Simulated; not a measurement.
# CuBiSeCl2: one run, from forces to fields

Aim: for CuBiSeCl2, a borrowed structure type, volume estimated, find gap or metal, charges, bonding, and the stress on the cell. The atoms and the cell stay fixed.

All numbers below are computed with an electronic-structure code (DFT, PBE, no spin polarisation, plane waves, PAW).

### 1 The structure

It takes space group Cmcm (No. 63, orthorhombic). Conventional cell: a = 3.972 Å, b = 12.796 Å, c = 8.604 Å, α = 90.00°, β = 90.00°, γ = 90.00°. Bi (site symmetry m2m) is surrounded by 2 Se at 2.65 Å and 2 Cl at 2.77 Å. Around Cl (site symmetry m) lie 1 Bi at 2.77 Å and 2 Cu at 2.79 Å. Cu (site symmetry 2/m) has 2 Se at 2.30 Å and 4 Cl at 2.79 Å as nearest neighbours. Around Se (site symmetry m2m) lie 2 Cu at 2.30 Å and 2 Bi at 2.65 Å.

Symmetry-reduced, conventional setting; the input below types the cell that was run:

```cif
data_structure
_symmetry_space_group_name_H-M 'Cmcm'
_symmetry_Int_Tables_number 63
_cell_length_a 3.9721
_cell_length_b 12.7960
_cell_length_c 8.6037
_cell_angle_alpha 90.000
_cell_angle_beta 90.000
_cell_angle_gamma 90.000
_cell_volume 437.30
loop_
_atom_site_label
_atom_site_type_symbol
_atom_site_symmetry_multiplicity
_atom_site_Wyckoff_symbol
_atom_site_fract_x
_atom_site_fract_y
_atom_site_fract_z
_atom_site_occupancy
Bi1 Bi 4 c 0.50000 0.79970 0.25000 1
Cl1 Cl 8 f 0.50000 0.85239 0.56175 1
Cu1 Cu 4 a 0.00000 0.00000 0.50000 1
Se1 Se 4 c 0.00000 0.93727 0.25000 1
```

It is a restart: the density comes from an earlier run on this cell.

### 2 The run

File input.yaml:

```yaml
crystal:
  lattice:
    - [3.972112, 0.0, 0.0]
    - [1.986056, -6.398012, 0.0]
    - [0.0, 0.0, -8.60374]
  atoms:
    - { symbol: Bi, position: [0.2997, 0.4006, 0.75] }
    - { symbol: Bi, position: [0.7003, 0.5994, 0.25] }
    - { symbol: Cl, position: [0.35239, 0.29522, 0.43825] }
    - { symbol: Cl, position: [0.64761, 0.70478, 0.93825] }
    - { symbol: Cl, position: [0.64761, 0.70478, 0.56175] }
    - { symbol: Cl, position: [0.35239, 0.29522, 0.06175] }
    - { symbol: Cu, position: [0.0, 0.0, 0.5] }
    - { symbol: Cu, position: [0.0, 0.0, 0.0] }
    - { symbol: Se, position: [0.93727, 0.12546, 0.75] }
    - { symbol: Se, position: [0.06273, 0.87454, 0.25] }
  symmetry: { tolerance: 0.0003 }
kpoints:
  mp_grid: { grid: [7, 7, 3], shift: [0, 0, 0] }
  band_path:
    path:
      - [0.0, 0.0, 0.0]
      - [0.0, -0.5, 0.0]
      - [0.45182043, -0.27408978, 0.0]
      - [0.54817957, 0.27408978, 0.0]
      - [0.0, 0.0, 0.0]
      - [0.0, 0.0, -0.5]
      - [0.54817957, 0.27408978, -0.5]
      - [0.45182043, -0.27408978, -0.5]
      - [0.0, -0.5, -0.5]
      - [0.0, -0.5, 0.0]
      - [0.0, 0.0, 0.0]
    npoints: 6
magnetization:
  spin_polarized: false
scf:
  occupations: { method: fermi_dirac }
  lower_state_search: "off"
  max_iter: 200
hamiltonian:
  pseudopotentials: { kind: paw }
  xc: pbe
basis:
  ecutwfc: 420
  fft_grid_basis: typed
output:
  forces: true
  stress: true
  eigenvalues: true
  bader: true
  populations: true
  elf: true
  write_potential: true
  volumetric_format: npy
  dos:
    e_range: [-12, 8]
    de: 0.05
    projected: { site_lists: { Bi: [Bi], Cl: [Cl], Cu: [Cu], Se: [Se] } }
checkpoint:
  read: saved_state
```

The log of the run:

```text
Warning: checkpoint.read: basis.xc_grid differs: saved 1, current 2 (points along each axis for each point of the dense box; where the key is left out runs that use forces, runs that use the stress, dielectric runs by a finite field, finite-displacement phonons, runs of phonons.displacement_patterns under a GGA or a meta-GGA, phonons by method: dfpt, dielectric runs by the response, runs on support functions, runs on PAW files under a meta-GGA or a hybrid on one, runs at kind: all_electron or under a hybrid on a GGA, runs under a text's formulas of a gradient, and runs on PAW files that evaluate rPW86 or Becke's exchange or LYP's correlation can take a finer level, which can go by the root key accuracy; a number is taken as typed: the saved number, typed, holds this deck to the state's level, where the deck is accepted there); the SCF iterates at this deck's level from the saved density; a trajectory continued from that state goes on on another energy surface; basis.xc_grid: 1, typed and accepted, keeps it on the saved one
Warning: RAYON_NUM_THREADS=1 ignored (pool sized by the plan → 1); use --threads N
Engine: dft, x86_64-unknown-linux-gnu
Pseudopotentials: kind: paw
Pseudopotential: Bi, paw, valence charge 15, recommended cutoff 420 eV (normal), Bi.paw
Pseudopotential: Cl, paw, valence charge 7, recommended cutoff 420 eV (normal), Cl.paw
Pseudopotential: Cu, paw, valence charge 19, recommended cutoff 420 eV (normal), Cu.paw
Pseudopotential: Se, paw, valence charge 16, recommended cutoff 420 eV (normal), Se.paw
Functional definition: PBE
  parameter kappa = 0.804
  parameter beta = 0.06672455060314922
  exchange = pbe_x(kappa = kappa, mu = beta*pi^2/3)
  correlation = pbe_c(beta = beta)
Crystal: 10 atoms, lattice volume = 218.652 Å³
Basis set: ecut = 420 eV, 4287 PW (Γ), exchange–correlation on 54×90×120 points (8 copies of the dense FFT grid, shifted against one another)
Bands: 77, of which v1, the nominal top of the filled ones, is band 64 counted from 1 (63 counted from 0)
Symmetry: 8 space group operations
Space group: Cmcm (ITA 63), of the structure as read, at distance tolerance 1.8e-3 Å
k-points: 32 of 147
Non-local potential: Bi, projectors of the file, l = 0: 2, l = 1: 2, l = 2: 2, l = 3: 2
Non-local potential: Cl, projectors of the file, l = 0: 2, l = 1: 2, l = 2: 2
Non-local potential: Cu, projectors of the file, l = 0: 3, l = 1: 2, l = 2: 3, l = 3: 1
Non-local potential: Se, projectors of the file, l = 0: 2, l = 1: 2, l = 2: 3, l = 3: 1
PAW form: soft (Blöchl's): semilocal exchange-correlation on the pseudo side does not see the compensation charge
PAW one-centre angular grid: Bi, 590 points (default); XC on 64 Gauss nodes
PAW one-centre angular grid: Cl, 110 points (default); XC on 64 Gauss nodes
PAW one-centre angular grid: Cu, 590 points (default); XC on 64 Gauss nodes
PAW one-centre angular grid: Se, 590 points (default); XC on 64 Gauss nodes
Initial density: read from a saved state, or passed on in memory by an earlier SCF of this step, an earlier step, the calling program or the single point that the run made first
Initial wavefunctions: pseudopotential atomic-orbital guess
Functional: x = pbe(κ = 0.804, μ = 0.2195149727645171), c = pbe(β = 0.06672455060314922)
iter 1 solved again at ethr=7.59e-7 eV; its pass at ethr=3.10e-3 eV (dr2=9.71e-4 eV) is discarded
SCF iter   1: F=—  HF=-53304.523090 eV  |F-HF|=—  |Δ(HF+E_count)|=         —  Δρ=7.10e-4  dr2=1.02e-3  ethr=7.59e-7  ⟨swp⟩=3.0  Hψ=15629  notcnv=0
preconditioner: auto → Resta (q_TF=auto, 2.495 Å⁻¹)  ε∞=4.1  [insulator: Δε(μ)=0.750 eV  Ē_g=13.574 eV  σ=0.100 eV  W_gap=0.94  n_scr=62 (ndim 8)  ℏωp=24.1 eV  f_vac=0.027  D(μ)=0.07/eV (n_scr^D=0)  ε∞_Penn≈4.1]
SCF iter   2: F=—  HF=-53304.523628 eV  |F-HF|=—  |Δ(HF+E_count)|=   5.37e-4  Δρ=5.65e-4  dr2=4.68e-4  ethr=7.59e-7  ⟨swp⟩=2.0  Hψ=3198  notcnv=0
SCF iter   3: F=—  HF=-53304.523746 eV  |F-HF|=—  |Δ(HF+E_count)|=   1.18e-4  Δρ=3.72e-4  dr2=2.82e-4  ethr=3.66e-7  ⟨swp⟩=2.0  Hψ=4512  notcnv=0
SCF iter   4: F=—  HF=-53304.523847 eV  |F-HF|=—  |Δ(HF+E_count)|=   1.01e-4  Δρ=7.57e-5  dr2=1.29e-5  ethr=2.21e-7  ⟨swp⟩=2.0  Hψ=3360  notcnv=0
SCF iter   5: F=—  HF=-53304.523807 eV  |F-HF|=—  |Δ(HF+E_count)|=   3.99e-5  Δρ=2.22e-5  dr2=9.16e-7  ethr=1.01e-8  ⟨swp⟩=2.0  Hψ=3575  notcnv=0
SCF iter   6: F=—  HF=-53304.523808 eV  |F-HF|=—  |Δ(HF+E_count)|=   9.53e-7  Δρ=9.93e-6  dr2=1.76e-7  ethr=7.15e-10  ⟨swp⟩=2.3  Hψ=3951  notcnv=0
SCF iter   7: F=-53304.523808 eV  HF=-53304.523808 eV  |F-HF|=5.48e-8  |Δ(HF+E_count)|=   1.40e-7  Δρ=4.77e-6  dr2=4.30e-8  ethr=7.81e-11  ⟨swp⟩=10.6  Hψ=17794  notcnv=0
SCF 1 converged in 7 iterations: F = -53304.523808 eV  dr2 = 4.30e-8
NSCF: frozen V_eff on 61 k-points
SCF converged after 7 iterations
Free energy (F): -53304.523808 eV
Harris-Foulkes:  -53304.523808 eV  (|F-HF|=5.48e-8)
Internal energy: -53304.519514 eV  (E = F + TS)
E sigma→0 (E₀):  -53304.521661 eV
Entropy (-TS):   -0.004295 eV (-0.429 meV/atom)
Fermi energy:    9.511533 eV
--- Per-component energies (eV) ---
  E_band       = -1929.132934
  E_kinetic    = 2093.676661
  E_local      = -21439.401110  (includes V_loc(G=0)·N_el)
  E_nonlocal   = 855.706898
  E_hartree    = 9417.326666
  E_xc         = -1120.028123
  E_vxc        = -1205.541228  (∫ρ·V_xc dr)
  E_paw        = -31134.491130  (= ΣΔE_a)
  E_vpaw       = -1068.209056  (= ΣTr[D̂ρ^β])
  E_aug_tail   = -0.001125  (compensation charges beyond the density's cutoff)
  E_ewald      = -11977.308250
  E_smearing   = -0.004295  (= −TS)
  E_closure    = 0.000000  (closes the sum)
  Σ components = -53304.523808   (vs F -53304.523808, Δ=0.00e0)
--- Forces (eV/Å), atoms counted from 1 ---
  atom   1  Bi     0.00000000    -1.72544952     0.00000000
  atom   2  Bi     0.00000000     1.72544952     0.00000000
  atom   3  Cl     0.00000000    -0.00500971     0.07601814
  atom   4  Cl     0.00000000     0.00500971     0.07601814
  atom   5  Cl     0.00000000     0.00500971    -0.07601814
  atom   6  Cl     0.00000000    -0.00500971    -0.07601814
  atom   7  Cu     0.00000000     0.00000000    -0.00000000
  atom   8  Cu     0.00000000     0.00000000     0.00000000
  atom   9  Se     0.00000000     1.19228621     0.00000000
  atom  10  Se     0.00000000    -1.19228621     0.00000000
  max |Σ_I F_I| component: 6.31e-30 eV/Å
--- Stress (GPa, compression-positive) ---
        7.843820       0.000000       0.000000
        0.000000       7.397571       0.000000
        0.000000       0.000000       6.153209
  P = ⅓ Tr σ = 7.1315 GPa (71.315 kbar)
--- Band table (eV; the first three rows and the last of 32) ---
  k-point 0: bands = ["-102.1375", "-102.1375", "-59.6922", "-59.6921", "-59.4919", "-59.4919", "-59.4787", "-59.4786", "-39.0319", "-39.0319", "-39.0290", "-39.0289", "-38.9724", "-38.9723", "-38.9576", "-38.9572", "-38.9494", "-38.9487", "-14.6512", "-14.6507", "-14.5910", "-14.5885", "-14.5840", "-14.5830", "-14.5828", "-14.5809", "-14.5623", "-14.5616", "-7.2631", "-6.5335", "-6.3428", "-6.0309", "-5.5198", "-5.0594", "-1.3548", "-1.1993", "3.2554", "3.6652", "3.9282", "4.0629", "4.6810", "4.8194", "4.9824", "5.3616", "5.5079", "5.7439", "5.8832", "5.9055", "6.0227", "6.1565", "6.2656", "6.2800", "6.5477", "7.0688", "7.4152", "7.4925", "7.6227", "7.6847", "7.7156", "7.8793", "8.1192", "8.2059", "8.3084", "8.5500", "9.9362", "10.6323", "11.5776", "11.6539", "12.0379", "12.3506", "12.7683", "13.9359", "14.5035", "14.6327", "15.4832", "16.0730", "16.3380"]
  k-point 1: bands = ["-102.1375", "-102.1375", "-59.6921", "-59.6921", "-59.4919", "-59.4919", "-59.4786", "-59.4786", "-39.0319", "-39.0319", "-39.0289", "-39.0289", "-38.9723", "-38.9723", "-38.9575", "-38.9573", "-38.9492", "-38.9489", "-14.6511", "-14.6509", "-14.5904", "-14.5892", "-14.5832", "-14.5829", "-14.5829", "-14.5817", "-14.5621", "-14.5617", "-7.1326", "-6.7933", "-6.2748", "-6.1211", "-5.3006", "-5.0948", "-1.3283", "-1.2432", "3.2156", "3.3657", "3.8014", "4.2961", "4.8080", "4.8186", "4.9776", "5.1292", "5.5737", "5.7426", "5.8118", "6.0471", "6.1178", "6.2690", "6.2761", "6.3451", "6.5592", "6.8465", "7.5505", "7.6630", "7.6737", "7.7738", "7.8032", "8.0104", "8.1105", "8.1409", "8.2996", "8.4270", "10.2913", "10.5693", "11.3699", "11.5073", "11.7695", "12.1559", "12.5765", "13.2054", "14.6440", "15.1670", "15.6946", "16.3335", "16.3467"]
  k-point 2: bands = ["-102.1375", "-102.1375", "-59.6922", "-59.6921", "-59.4919", "-59.4919", "-59.4787", "-59.4786", "-39.0319", "-39.0319", "-39.0290", "-39.0289", "-38.9724", "-38.9723", "-38.9576", "-38.9572", "-38.9494", "-38.9487", "-14.6512", "-14.6507", "-14.5910", "-14.5885", "-14.5840", "-14.5830", "-14.5828", "-14.5809", "-14.5623", "-14.5616", "-7.2360", "-6.5207", "-6.3818", "-6.0459", "-5.5070", "-5.0749", "-1.4514", "-1.0747", "3.1447", "3.7994", "3.9945", "4.1297", "4.6565", "4.6571", "5.2052", "5.3617", "5.5291", "5.6159", "5.6587", "5.8281", "6.1175", "6.1353", "6.1765", "6.3870", "6.6076", "7.1154", "7.4153", "7.4902", "7.6240", "7.6821", "7.7106", "7.9267", "8.1476", "8.1695", "8.3955", "8.6363", "9.8902", "10.6191", "11.5723", "11.5925", "11.9202", "12.2361", "12.7501", "13.9154", "14.3390", "15.0019", "15.2762", "15.4593", "16.5748"]
  k-point 31: bands = ["-102.1375", "-102.1375", "-59.6921", "-59.6921", "-59.4920", "-59.4919", "-59.4786", "-59.4786", "-39.0320", "-39.0320", "-39.0286", "-39.0286", "-38.9724", "-38.9724", "-38.9575", "-38.9573", "-38.9492", "-38.9488", "-14.6264", "-14.6240", "-14.6180", "-14.6158", "-14.6016", "-14.6014", "-14.5804", "-14.5800", "-14.5386", "-14.5386", "-6.4840", "-6.4105", "-6.2709", "-6.2253", "-4.6551", "-4.5241", "-2.2427", "-2.1699", "3.1089", "3.5210", "3.5531", "3.5966", "3.8461", "3.9272", "4.4596", "4.8434", "5.2666", "5.4585", "5.5220", "5.5694", "5.6520", "5.7913", "6.0356", "6.2536", "6.3168", "6.3604", "7.5030", "7.5142", "7.6801", "7.7466", "7.8228", "7.8336", "8.1268", "8.1388", "8.3754", "8.7241", "11.2068", "11.2845", "11.6089", "11.7498", "12.1002", "12.2968", "13.1100", "13.3769", "14.3794", "14.9537", "15.7737", "16.3070", "16.4628"]
--- Löwdin populations: 10 sites ---
  site symbol       q [e]
     0     Bi     14.1110
     1     Bi     14.1110
     2     Cl      7.4365
     3     Cl      7.4365
     4     Cl      7.4365
     5     Cl      7.4365
     6     Cu     18.4644
     7     Cu     18.4644
     8     Se     16.3192
     9     Se     16.3192
  spilling = 0.003630 (of n_electrons = 128.000000)
--- Bader charges: 10 sites ---
  site symbol  charge [e]  shift [e]
     0     Bi      1.3355     0.0011
     1     Bi      1.3355     0.0011
     2     Cl     -0.6347     0.0001
     3     Cl     -0.6348     0.0001
     4     Cl     -0.6347     0.0001
     5     Cl     -0.6347     0.0001
     6     Cu      0.4996     0.0008
     7     Cu      0.4995     0.0008
     8     Se     -0.5656     0.0002
     9     Se     -0.5656     0.0002
  estimated error of the sums over rays = 3.0e-4 e
```

Run time: 100 s. Hardware: 1 thread of an x86-64 CPU, shared host; peak memory 0.99 GiB.

### 3 How far from equilibrium

Sizes of the largest forces and where they point against the nearest neighbour:

```
atom  force (eV/Å)  nearest  distance (Å)             direction
 Bi1         1.725      Se9          2.65  (others are as near)
 Bi2         1.725     Se10          2.65  (others are as near)
 Se9         1.192      Cu7          2.30  (others are as near)
Se10         1.192      Cu7          2.30  (others are as near)
 Cl3         0.076      Bi1          2.77          away from it
 Cl4         0.076      Bi2          2.77          away from it
 Cl5         0.076      Bi2          2.77          away from it
 Cl6         0.076      Bi1          2.77          away from it
```

Principal stresses (compression positive): 6.15, 7.40, 7.84 GPa; their mean, the pressure, is 7.13 GPa.

### 4 Bands along the path

bands.tsv at the labelled points (eV, zero at the valence-band top on the mesh):

| point | band 62 | band 63 | band 64 | band 65 | band 66 | band 67 |
| --- | --- | --- | --- | --- | --- | --- |
| Γ | -0.84 | -0.74 | -0.50 | 0.89 | 1.58 | 2.53 |
| Y | -0.78 | -0.23 | 0.03 | 0.75 | 1.38 | 2.28 |
| C0 | -0.88 | -0.86 | -0.16 | 2.40 | 2.48 | 2.72 |
| Σ0 | -0.88 | -0.86 | -0.16 | 2.40 | 2.48 | 2.72 |
| Γ | -0.84 | -0.74 | -0.50 | 0.89 | 1.58 | 2.53 |
| Z | -0.94 | -0.65 | -0.65 | 1.42 | 1.42 | 2.27 |
| A0 | -0.91 | -0.46 | -0.46 | 1.97 | 1.97 | 2.63 |
| E0 | -0.91 | -0.46 | -0.46 | 1.97 | 1.97 | 2.63 |
| T | -0.82 | -0.31 | -0.31 | 1.16 | 1.16 | 1.75 |
| Y | -0.78 | -0.23 | 0.03 | 0.75 | 1.38 | 2.28 |
| Γ | -0.84 | -0.74 | -0.50 | 0.89 | 1.58 | 2.53 |

The same bands between the corners:

```
distance (1/Å)  band 64  band 65
          0.00    -0.50     0.89
          0.16    -0.38     0.83
          0.33    -0.12     0.75
          0.49     0.03     0.75
          0.73    -0.03     1.69
          0.97    -0.16     2.33
          1.21    -0.16     2.40
          1.38    -0.12     2.27
          1.55    -0.12     2.27
          1.72    -0.16     2.40
          2.01     0.00     2.08
          2.30    -0.19     1.66
          2.59    -0.50     0.89
          2.71    -0.55     1.00
          2.83    -0.62     1.24
          2.95    -0.65     1.42
          3.24    -0.50     1.87
          3.53    -0.24     1.42
          3.82    -0.46     1.97
          3.99    -0.35     1.80
          4.16    -0.35     1.80
          4.33    -0.46     1.97
          4.57    -0.54     2.04
          4.81    -0.43     1.58
          5.05    -0.31     1.16
          5.17    -0.16     1.05
          5.29    -0.02     0.86
          5.41     0.03     0.75
          5.58    -0.12     0.75
          5.74    -0.38     0.83
          5.90    -0.50     0.89
```

### 5 Total and projected density of states

States per cell by energy window, from dos.tsv and pdos.tsv (tetrahedra; eV from the Fermi level):

```
from    to  total  Bi p  Cl p  Cu d  Se p
-5.0  -4.5   3.33  0.39  1.69  0.21  0.83
-4.5  -4.0   4.76  0.22  2.91  0.46  0.98
-4.0  -3.5   7.95  0.17  5.32  1.13  1.11
-3.5  -3.0   6.50  0.26  3.97  0.75  1.22
-3.0  -2.5   2.23  0.11  0.85  0.41  0.72
-2.5  -2.0   1.29  0.03  0.07  1.09  0.08
-2.0  -1.5  10.80  0.41  0.34  9.50  0.37
-1.5  -1.0   5.02  0.08  0.67  3.90  0.23
-1.0  -0.5   3.04  0.08  0.53  1.71  0.46
-0.5   0.0   0.04  0.00  0.01  0.02  0.01
 0.0   0.5   0.02  0.01  0.00  0.00  0.00
 0.5   1.0   0.35  0.21  0.03  0.01  0.04
 1.0   1.5   2.00  1.16  0.20  0.03  0.28
 1.5   2.0   3.46  1.99  0.52  0.03  0.40
 2.0   2.5   4.16  2.36  0.56  0.05  0.66
 2.5   3.0   2.02  1.03  0.14  0.04  0.53
```

On the mesh the valence top lies at -0.46 eV and the conduction bottom at 0.28 eV on this scale.

### 6 Charges

Gathered by element (positive charge: electrons given up): Löwdin charges also hold the electrons that the projection spills.

| element | atoms | Bader charge (e) | Bader volume (Å³) | Löwdin charge (e) |
| --- | --- | --- | --- | --- |
| Bi | 2 | +1.34 | 21.8 | +0.89 |
| Cl | 4 | -0.63 | 24.5 | -0.44 |
| Cu | 2 | +0.50 | 13.9 | +0.54 |
| Se | 2 | -0.57 | 24.7 | -0.32 |

Löwdin charges rest on a small set of atomic orbitals that misses 0.4 % of the electrons, so they need not add up to the cell's charge and can differ from Bader's even in sign.

### 7 Maps of the fields

Maps in the plane spanned by a and b at height 0.750 along c (axes of the input's cell), one cell: a runs left to right (12 points from zero), b bottom to top (20 points), 73° apart. Near the nuclei they are pseudo-fields.

Valence density. Ten steps from '0' (0.02 e/Å³) to '9' (35.70 e/Å³), finer at the low end (step k begins (100^(k/10) - 1)/99 of the way up):
```
110000000001
000000000000
000000000000
000000000000
000000000000
000000000000
000000000000
001100000000
012221000000
124542100000
135665210000
135665310000
124665411000
112454311111
211122111222
421111112356
842100011379
952100001269
642100000135
221000000012
```

ELF. Ten even steps from '0' (0.01) to '9' (0.80):
```
997510000268
564100000013
110000000000
000000000000
000000000000
000000000000
124310000000
356652000000
566665300001
565456520002
562014641002
452131543222
444112444555
754444446888
985444358999
898533369976
389731269941
279841158962
799840027997
999730003799
```

Atoms within 0.2 Å of the plane, in fractions of a and b: Bi at (0.30, 0.40), Se at (0.94, 0.13).

At the density minimum on some short contacts:

| contact | length (Å) | minimum at (fraction) | density (e/Å³) | ELF |
| --- | --- | --- | --- | --- |
| Cu7–Se9 | 2.296 | 0.45 | 0.549 | 0.27 |
| Bi1–Se9 | 2.654 | 0.50 | 0.473 | 0.53 |
| Bi1–Cl3 | 2.766 | 0.50 | 0.305 | 0.28 |
| Cl3–Cu7 | 2.792 | 0.53 | 0.176 | 0.12 |

```
fraction  Cu7–Se9  Bi1–Se9  Bi1–Cl3  Cl3–Cu7
     0.2     10.9     4.62     4.39      1.8
     0.3     2.14     1.75     1.46    0.965
     0.4     0.64    0.623    0.458    0.377
     0.5    0.586    0.473    0.305    0.188
     0.6    0.838    0.622    0.474    0.225
     0.7     1.88      1.1     1.05    0.795
     0.8     7.82     4.85     1.81     5.49
```

(Smooth valence density in e/Å³ at fractions of each contact.)

### 8 What came out

| quantity | value |
| --- | --- |
| largest force | 1.725 eV/Å on Bi |
| pressure | 7.1 GPa |
| formation energy (elements from separate runs) | -0.51 eV/atom |
| gap (mesh and path) | 0.71 eV, indirect |
| least direct gap | 0.71 eV |
| Bader charges | Bi +1.34, Cl -0.63, Cu +0.50, Se -0.57 e |

**Reading.** It is gapped: 0.71 eV, with the least direct gap at 0.71 eV; within 0.7 eV of the edges the states project mainly on Cu d (59 %), Cl p (16 %) and Se p (14 %) below and Bi p (60 %) and Se p (13 %) above. Spin-orbit coupling is left out, and with elements this heavy it can move the gap by tenths of an eV. Bi loses most charge (+1.34 e on average) and Cl gains most (-0.63 e). At 7.1 GPa the cell is compressed and would expand, and unequal principal stresses would change its shape. Set against separate runs on the elements (Bi A7 rhombohedral, Cl2 molecule, Cu fcc, Se trigonal (grey) selenium), it forms at -0.51 eV per atom, so it is bound against them, though other compounds may compete.
